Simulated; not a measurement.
Density of states of a TaAl3 cell (elements on a hcp lattice, relaxed), per eV and atom, broadened by Gaussian smearing of width 0.1 eV and averaged over bins of 0.4 eV, from 8 eV under the Fermi level at most up to where the solved bands end.

Method: DFT PBE, scalar-relativistic, plane waves, PAW.

Plane waves to 420 eV, a k mesh through Γ of 7×7×4 on the computed 16-atom cell and Gaussian smearing (0.10 eV); no spin polarisation.

```
Al Ta
1.0
     2.78946   -4.83064    0.00032
     2.86855    4.87630    0.00062
     0.00150    0.00027    9.49308
Al Ta
12 4
Direct
  0.83333 0.16817 0.12970
  0.83321 0.16804 0.61815
  0.32949 0.65763 0.12098
  0.32949 0.65768 0.62680
  0.82646 0.65768 0.12096
  0.82644 0.65770 0.62682
  0.66986 0.33682 0.37384
  0.67333 0.34121 0.87385
  0.16532 0.33680 0.37385
  0.16613 0.34128 0.87380
  0.67300 0.84791 0.87393
  0.15869 0.81909 0.37388
  0.32743 0.15632 0.13400
  0.32739 0.15638 0.61361
  0.66745 0.83673 0.37388
  0.17381 0.84955 0.87385
```

```
E − E_F (eV) total Al 3p Ta 5d Al 3s Ta 6s
       -7.85  0.204  0.108  0.014  0.065  0.012
       -7.45  0.208  0.110  0.018  0.064  0.010
       -7.05  0.275  0.144  0.029  0.083  0.014
       -6.65  0.212  0.108  0.029  0.062  0.008
       -6.25  0.292  0.147  0.044  0.080  0.016
       -5.85  0.273  0.135  0.042  0.077  0.012
       -5.45  0.332  0.145  0.063  0.105  0.012
       -5.05  0.367  0.167  0.081  0.098  0.014
       -4.65  0.282  0.129  0.068  0.068  0.012
       -4.25  0.442  0.212  0.117  0.090  0.015
       -3.85  0.422  0.224  0.121  0.056  0.014
       -3.45  0.427  0.224  0.137  0.043  0.015
       -3.05  0.548  0.287  0.200  0.041  0.010
       -2.65  0.716  0.352  0.302  0.041  0.009
       -2.25  0.565  0.248  0.258  0.039  0.008
       -1.85  0.523  0.208  0.254  0.038  0.010
       -1.45  0.494  0.158  0.277  0.034  0.013
       -1.05  0.372  0.123  0.201  0.026  0.012
       -0.65  0.395  0.141  0.196  0.033  0.012
       -0.25  0.459  0.150  0.234  0.039  0.019
        0.15  0.574  0.165  0.306  0.054  0.024
        0.55  0.715  0.192  0.390  0.067  0.033
```

The columns after the total are the largest Löwdin projections on the valence shells of the potentials, so they needn't add up, and the weight of a shell that a potential lacks goes to other orbitals. The cell has no gap on the mesh.

Spin-orbit coupling is left out, which matters for the bands of heavy elements.

Cost: 2 runs of about 5.9 core-minutes in all (earlier runs that led there not counted), on Arm Neoverse V1 (shared hosts).